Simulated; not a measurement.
Computed with DFT PBE, scalar-relativistic, plane waves, PAW, and for the lanthanide a 4f-in-core norm-conserving potential. Cutoff 660 eV, Γ-centred meshes of about 0.25 Å⁻¹ or finer for metals and 0.3 Å⁻¹ for insulators (2π included), Gaussian smearing. No spin polarisation.

This relaxed NdZrS₂ cell comes from a structure search over trial cells.

```
Nd Zr S
1.0
     3.62621    0.00000    0.00000
    -1.81311    3.14039    0.00000
     0.00000    0.00000    7.30923
Nd Zr S
1 1 2
Direct
  0.66667 0.33333 0.50000
  0.66667 0.33333 0.00000
  0.33333 0.66667 0.22299
  0.33333 0.66667 0.77701
```

Question: Is this structure dynamically stable?

Answer: As far as tested, yes. The phonons on a 2×2×1 q mesh of the computed 4-atom cell show no imaginary mode. (Phonon run: 12×12×6 k mesh, Gaussian smearing of 0.10 eV.) After random moves of the atoms it relaxes back. The optical modes at Γ run from 119 to 303 cm⁻¹. Nd has 6 S at 2.91 Å, 6 Nd at 3.63 Å and 2 Zr at 3.65 Å; Zr has 6 S at 2.65 Å, 6 Zr at 3.63 Å and 2 Nd at 3.65 Å; S has 3 Zr at 2.65 Å and 3 Nd at 2.91 Å. The phonon run warned that its eigensolver hadn't fully converged.

An odd number of valence electrons (the lanthanide is held trivalent, its 4f shell in the core) allows no gap without spin; another valence of the lanthanide, a larger cell or a magnetic state could open one. Phonons of metals hang on the k mesh and the smearing.

The lanthanide is trivalent by construction, without f bands, f moments or other valences.

Wall-clock times, where recorded: PBE cell relaxation (4 atoms), 2.5 min on one thread; PBE phonon run, 5.7 min on 3 threads. They ran on Arm Neoverse V1. Launch command of the longer: `dft run input.yaml --threads 3 --pin off --max-ram 8448MiB --backend cpu --events-out ev --progress --plain --runs-dir out`. The times give a sense of scale, and aren't a controlled comparison. The hosts were shared, so the times are rough. The program was a development build.
